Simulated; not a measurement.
Theory: DFT PBE, scalar-relativistic, plane waves, PAW. All cells share a 420 eV cutoff and Γ-centred k meshes spaced at most about 0.3 Å⁻¹ (about 0.25 or finer for metals, 2π included). No spin polarisation in the final relaxations.

Temperature and zero-point effects are left out.

Two relaxed structures of Sc2InSbAs2:

A.

```yaml
crystal:
  lattice:
    - [4.65346, 0.00000, 0.00000]
    - [-2.32673, 4.03001, 0.00000]
    - [0.00000, 0.00000, 11.47015]
  atoms:
    - { symbol: Sc, position: [0.33333, 0.66667, 0.74163] }
    - { symbol: Sc, position: [0.33333, 0.66667, 0.25837] }
    - { symbol: In, position: [0.66667, 0.33333, 0.00000] }
    - { symbol: Sb, position: [0.33333, 0.66667, 0.00000] }
    - { symbol: As, position: [0.66667, 0.33333, 0.72256] }
    - { symbol: As, position: [0.66667, 0.33333, 0.27744] }
```

B.

```yaml
crystal:
  lattice:
    - [5.38875, 0.00000, 0.00000]
    - [0.00000, 5.38875, 0.00000]
    - [0.00000, 0.00000, 6.41145]
  atoms:
    - { symbol: Sc, position: [0.50000, 0.00000, 0.50000] }
    - { symbol: Sc, position: [0.00000, 0.50000, 0.50000] }
    - { symbol: In, position: [0.00000, 0.00000, 0.00000] }
    - { symbol: Sb, position: [0.00000, 0.00000, 0.50000] }
    - { symbol: As, position: [0.50000, 0.50000, 0.69432] }
    - { symbol: As, position: [0.50000, 0.50000, 0.30568] }
```

Question: Which would you expect to be lower, and how large is the difference?

Answer: B is lower, by 19 meV/atom. A has space group P-6m2 (No. 187), 35.9 Å³/atom and a gap of 0.16 eV on its mesh; B has space group P4/mmm (No. 123), 31.0 Å³/atom and no gap. Counting As or Sb atoms around In and Sc (for each partner element, those within 1.25 times its shortest distance or 1.15 times the sum of covalent radii, where it is the nearest in units of that sum or under 1.3; a plus sign parts groups by distance over the sum of covalent radii), A has Sc 4, In 3+2 and B has Sc 2+4, In 2. B holds As–As pairs (shortest 2.49 Å); in A the shortest As–As distance is 4.65 Å. Both come from invented guesses.

Weakly bound directions are ill-defined at this level, which has no dispersion term (P-6m2), and this can change margins and order among such cells. These runs have no spin–orbit coupling, which can matter for Sb. Kohn–Sham gaps at this level usually fall short of measured ones. The missing spin–orbit coupling can work the other way here. Cells relaxed within their symmetry can be saddle points.

Cost: of two of the runs behind this (PBE cell relaxation; inputs of 6 atoms), the shorter took 1.9 min of wall time and the longer 2.2 min, on one thread of Arm Neoverse V2. Launch command: `dft run input.yaml --threads 1 --pin off --max-ram 2560MiB --backend cpu --events-out ev --progress --plain --runs-dir out`. The hosts were shared, so the times are rough. The program was a development build.
